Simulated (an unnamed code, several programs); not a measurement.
Sr2TeS, ordered on the rocksalt lattice (P4/mmm) with 4 atoms a cell, relaxed with r2SCAN in the unnamed code (plane waves, PAW): the symmetry is P4/mmm (No. 123, tetragonal); a = 4.533 Å, c = 6.414 Å in the conventional setting, 32.95 Å³ an atom. Around S lie 6 Sr at 3.21 Å; around Sr lie 4 Te at 3.21 Å and 2 S at 3.21 Å; around Te lie 6 Sr at 3.21 Å; around Sr lie 4 S at 3.21 Å and 2 Te at 3.21 Å. The cell was then scaled with its shape and fractional coordinates held, which makes it stiffer than a relaxed compression. These are computed values for a spin-unpolarised cell that may be hypothetical; none is a measurement.

```csv
V (Å³/atom),E (meV/atom)
30.976,16.94
32.953,0.00
33.941,3.62
34.930,13.77
```

**Question.** Pass a cubic E = c₀ + c₁u + c₂u² + c₃u³, with u = V − 33.200 Å³, through these points.

**Answer.** c₀ = 0.23, c₁ = +1.881, c₂ = 3.781, c₃ = -0.1992 (meV and Å³).

**Question.** Where is the minimum, and what bulk modulus follows?

**Answer.** dE/du = 0 at u = -0.244, so V₀ = 32.96 Å³. B = V₀ d²E/dV² = 32.96 × (2c₂ + 6c₃u) = 32.96 × 7.854 = 259 meV/Å³, and 1 meV/Å³ is 0.16022 GPa: 41 GPa. A third-order Birch-Murnaghan fit to all five points gives 32.95 Å³ and 41 GPa.

**Question.** Predict the energy and the pressure at the withheld volume, 31.964 Å³.

**Answer.** With u = -1.236: E ≈ 4.06 meV and P = −dE/dV ≈ +1.34 GPa. The run gives 4.00 meV and, from its stress, +1.33 GPa.

Timing: 5 of the runs behind this (r2SCAN single point; inputs of 4 atoms) took 8.4 to 9.3 s of wall time each (median 8.6 s), on 2 threads of Arm Neoverse V1. Launch command: `dft run input.yaml --threads 2 --pin off --max-ram 2764MiB --backend cpu --events-out ev --progress --plain --runs-dir out`. The hosts were shared, so the times are rough. The unnamed code was a development build.
